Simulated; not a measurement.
The calculation used DFT PBE, scalar-relativistic, plane waves, PAW. All cells share a 420 eV cutoff and Γ-centred k meshes spaced at most about 0.3 Å⁻¹ (about 0.25 or finer for metals, 2π included). No spin polarisation.

All energies are static (0 K, no zero-point motion).

Two relaxed structures of Ti₃C₂:

1.

```yaml
crystal:
  lattice:
    - [1.53641, 0.88704, 7.59649]
    - [-1.53641, 0.88704, 7.59649]
    - [0.00000, -1.77409, 7.59649]
  atoms:
    - { symbol: Ti, position: [0.43670, 0.43670, 0.43670] }
    - { symbol: Ti, position: [0.56330, 0.56330, 0.56330] }
    - { symbol: Ti, position: [0.00000, 0.00000, 0.00000] }
    - { symbol: C, position: [0.72364, 0.72364, 0.72364] }
    - { symbol: C, position: [0.27636, 0.27636, 0.27636] }
```

2.

```yaml
crystal:
  lattice:
    - [3.07244, 0.00000, 0.00000]
    - [-1.53622, 2.66081, 0.00000]
    - [0.00000, 0.00000, 15.15277]
  atoms:
    - { symbol: Ti, position: [0.33333, 0.66667, 0.84444] }
    - { symbol: Ti, position: [0.66667, 0.33333, 0.34444] }
    - { symbol: Ti, position: [0.66667, 0.33333, 0.15556] }
    - { symbol: Ti, position: [0.33333, 0.66667, 0.65556] }
    - { symbol: Ti, position: [0.00000, 0.00000, 0.00000] }
    - { symbol: Ti, position: [0.00000, 0.00000, 0.50000] }
    - { symbol: C, position: [0.66667, 0.33333, 0.91437] }
    - { symbol: C, position: [0.33333, 0.66667, 0.41437] }
    - { symbol: C, position: [0.66667, 0.33333, 0.58563] }
    - { symbol: C, position: [0.33333, 0.66667, 0.08563] }
```

Task: Which is lower in energy, and by how much?

Result: They are level within the accuracy (under 1 meV/atom apart). Cell 1 has space group R-3m (No. 166), 12.4 Å³/atom and no gap on its mesh; cell 2 has space group P6_3/mmc (No. 194), 12.4 Å³/atom and no gap. In cell 1, around Ti on a site of symmetry 3m lie 3 C at 2.07 Å and 4 Ti at 2.89–2.95 Å; Ti on a site of symmetry -3m has 6 C at 2.20 Å; C is surrounded by 3 Ti at 2.07 Å and 3 Ti at 2.20 Å. In cell 2, Ti on a site of symmetry 3m is surrounded by 3 C at 2.07 Å and 4 Ti at 2.86–2.95 Å; Ti on a site of symmetry -3m has 6 C at 2.20 Å; around C lie 3 Ti at 2.07 Å and 3 Ti at 2.20 Å. Origin: cell 1, invented; cell 2, reached from a Materials Project cell. The lowest form computed isn't among them: it has space group P-3m1 (No. 164), 12.1 Å³/atom and lies 36 meV/atom below the best shown.

For metals, differences of a few meV/atom aren't resolved. Cells relaxed within their symmetry can be saddle points. Some structure types and database cells were kept out of the candidates from the start, so a known form may be missing.

The two cells are best read as stacking variants of the same Ti–C–Ti–C–Ti slab. In both, the outer Ti atoms of adjacent slabs sit directly on top of each other, and the carbon layers on either side of this contact are staggered in cell 1 and eclipsed in cell 2. That changes only distant neighbours, while the strong Ti d–C p bonds within the slab stay the same, which accounts for the near-degeneracy. The shorter Ti–C bonds, 2.07 Å against 2.20 Å, go to the outer Ti, which has carbon on one side only and so concentrates its bonding in fewer contacts.

The on-top contact is probably also what makes both cells less favourable than the denser P-3m1 form. Placing the Ti faces in each other's hollows would give more metal–metal contacts and could restore the close-packed metal sequence of rocksalt TiC, with a carbon layer missing. The result therefore supports a near-degeneracy of these two stackings, with no resolved preference between them, not the stability of either as bulk Ti₃C₂, and it doesn't carry over to surface-terminated MXene sheets.
